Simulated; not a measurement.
The calculation used an electronic-structure code, DFT PBE, scalar-relativistic, plane waves, PAW. All cells share a 420 eV cutoff and Γ-centred k meshes spaced at most about 0.3 Å⁻¹ (about 0.25 or finer for metals, 2π included). No spin polarisation.

These are static total energies at zero pressure.

Two relaxed structures of Bi₂P:

A.

Space group Fmmm (No. 69). a = 6.595 Å, b = 6.640 Å, c = 9.022 Å, α = 90.00°, β = 90.00°, γ = 90.00°
```
atom  site  symmetry       x       y       z
  Bi    8d     .2/m.  0.2500  0.0000  0.2500
   P    4b       mmm  0.5000  0.0000  0.0000
```

B.

Space group Pnnm (No. 58). a = 5.854 Å, b = 7.801 Å, c = 3.786 Å, α = 90.00°, β = 90.00°, γ = 90.00°
| atom | site | symmetry | x | y | z |
| --- | --- | --- | --- | --- | --- |
| Bi | 4g | ..m | 0.1897 | 0.3527 | 0.0000 |
| P | 2a | ..2/m | 0.0000 | 0.0000 | 0.0000 |

Question: Which is lower in energy, and by how much?

Answer: B is lower, by 246 meV/atom. A has space group Fmmm (No. 69), 32.9 Å³/atom and no gap on its mesh; B has space group Pnnm (No. 58), 28.8 Å³/atom and no gap. Counting P atoms around Bi (those within 1.25 times the shortest such distance or 1.15 times the sum of covalent radii), A has Bi 2 and B has Bi 3. The denser one is the lower, and pressure would at first widen the difference. Even the lower one lies +0.22 eV/atom against the reference forms of the elements (uncorrected), so neither is stable at this level. In A, Bi is surrounded by 2 P at 2.79 Å and 4 Bi at 3.30–3.32 Å; P has 4 Bi at 2.79 Å. In B, Bi has 3 P at 2.86–2.97 Å and 1 Bi at 3.20 Å; P has 6 Bi at 2.86–2.97 Å. Both come from invented guesses. The lowest form computed isn't among them: it has space group C2/m (No. 12), 27.6 Å³/atom and lies 44 meV/atom below the best shown.

These runs have no spin–orbit coupling, which can matter for Bi. In Fmmm an odd number of electrons in the primitive cell allows no gap without spin; a larger cell or a magnetic state could open one. Cells relaxed within their symmetry can be saddle points. Some structure types and database cells were kept out of the candidates from the start, so a known form may be missing.
